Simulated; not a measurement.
## Structures of CsLi3: which is lowest?

Plane-wave DFT with scalar-relativistic PAW potentials, cutoff 420 eV, Γ-centred meshes chosen by cell and gap, Gaussian smearing with energies taken to zero width. Every cell was relaxed (cell and atoms) in a run of its own, within the symmetry of its start. Functional: PBE.

Relaxed structures (starts from databases or built by putting these elements on another compound's sites):
A. Pm-3m, 4 atoms in the computed cell, a = 5.439 Å; sites (symmetry × multiplicity) Cs m-3m × 1, Li 4/mm.m × 3; start: built
B. P-1, 8 atoms in the computed cell, a = 5.195 Å, b = 5.298 Å, c = 14.170 Å, α = 90.0°, β = 89.9°, γ = 60.7°; sites (symmetry × multiplicity) Cs 1 × 2, Li -1 × 1 + -1 × 1 + 1 × 2 + 1 × 2; start: built

Rank them by energy. Could pressure change the order?

| structure | group | E − E(lowest) (meV/atom) | V (Å³/atom) | gap on mesh (eV) |
| --- | --- | --- | --- | --- |
| B | P-1 | 0.0 | 42.49 | 0.00 |
| A | Pm-3m | 189 | 40.23 | 0.00 |

B is lowest, 189 meV/atom under A. A is denser by 2.26 Å³/atom, so pressure favours it: ΔE/ΔV, with ΔE in eV and 1 eV/Å³ = 160.2 GPa, gives about 13 GPa for equal enthalpy if both cells were rigid, a rough figure since the two compress differently. Other structures may lie lower than all of these, and vibrations aren't counted.

Spin-orbit coupling is left out, which matters for the bands of heavy elements.

Of two timed runs behind this (PBE cell relaxation; inputs of 4 to 8 atoms), the shorter took 26 s of wall time and the longer 12 min, on one thread of Intel Xeon Platinum 8259CL (Skylake/Cascade Lake). Launch command: `dft run input.yaml --threads 1 --pin off --max-ram 2560MiB --backend cpu --events-out ev --progress --plain --runs-dir out`. The hosts were shared with other jobs. The program was a development build.
